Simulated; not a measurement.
# La on a Tl site + Tl on a La site in LaTl3

Level of theory: PBEsol, no spin polarisation, scalar-relativistic; plane waves to 420 eV (PAW set soft_2), k-mesh 2×2×2 shifted by half a step.

The relaxed host crystal (no gap at this level of theory):

```xyz
4
Lattice="4.7967 0.0000 0.0000 0.0000 4.7967 0.0000 0.0000 0.0000 4.7967" Properties=species:S:1:pos:R:3 pbc="T T T"
La    0.0000    0.0000    0.0000
Tl    0.0000    2.3983    2.3983
Tl    2.3983    2.3983    0.0000
Tl    2.3983    0.0000    2.3983
```

Supercell of 32 atoms, rows of the matrix [[2,0,0],[0,2,0],[0,0,2]] times the cell vectors; La on a Tl site at (0.000, 0.500, 0.500); Tl on a La site at (0.000, 1.000, 0.000) in fractions of the cell above. Atoms are relaxed at the host's cell, from a start shaken by 0.03 Å near the defect.

Distances from the La atom (Å), by shell of the perfect crystal:

| shell | perfect crystal | relaxed, charge 0 |
| --- | --- | --- |
| 1 Tl | 3.39 | 3.35 |
| 3 La | 3.39 | 3.60 (3.50 to 3.77) |
| 8 Tl | 3.39 | 3.38 (3.29 to 3.46) |

```csv
charge,gap of the cell on the mesh (eV)
0,0.04
```

Formation energy of the neutral defect: 0.82 eV; no atoms are exchanged with the outside, so it hangs on no chemical potential.

Relaxed cell at charge 0:

```
LaTl3 La_Tl+Tl_La charge 0
1.0
     9.5933    0.0000    0.0000
     0.0000    9.5933    0.0000
     0.0000    0.0000    9.5933
Tl La
24 8
Direct
  0.5004 0.5146 0.9849
  0.5009 0.2470 0.7587
  0.5009 0.7409 0.2532
  0.5004 0.7483 0.7525
  0.0010 0.2492 0.2511
  0.0004 0.2479 0.7504
  0.0004 0.7499 0.2526
  0.0008 0.7460 0.7545
  0.2506 0.2512 0.9972
  0.2555 0.2499 0.4966
  0.2497 0.7522 0.0012
  0.2476 0.7497 0.5004
  0.7507 0.2515 0.9976
  0.7458 0.2500 0.4963
  0.7517 0.7520 0.0010
  0.7538 0.7496 0.5005
  0.2555 0.0035 0.2505
  0.2476 0.0000 0.7506
  0.2508 0.5028 0.2491
  0.2496 0.4995 0.7483
  0.7459 0.0038 0.2506
  0.7538 0.9999 0.7506
  0.7505 0.5024 0.2488
  0.7517 0.4996 0.7485
  0.5007 0.5042 0.5123
  0.5008 0.9885 0.9963
  0.5007 0.9894 0.5107
  0.0009 0.4995 0.0009
  0.0007 0.4973 0.5038
  0.0007 0.9968 0.0034
  0.0008 0.9980 0.5024
  0.5003 0.2673 0.2321
```

Caveats: small supercell, so energies and levels can be off by tenths of an eV; one random start near the defect, so other minima are possible.

Wall times, where recorded: PBEsol cell relaxation (4 atoms), 1.1 s; PBEsol single point (32 atoms), 1.3 s; PBEsol relaxation (32 atoms), 47 s. They ran on 8 threads of AMD EPYC 9R45 (Zen 5). Launch command: `dft run input.yaml --threads 8 --pin off --max-ram 14336MiB --backend cpu --events-out ev --progress --plain --runs-dir out`. The times give a sense of scale, and aren't a controlled comparison. The machines were shared, and the program was a development build.
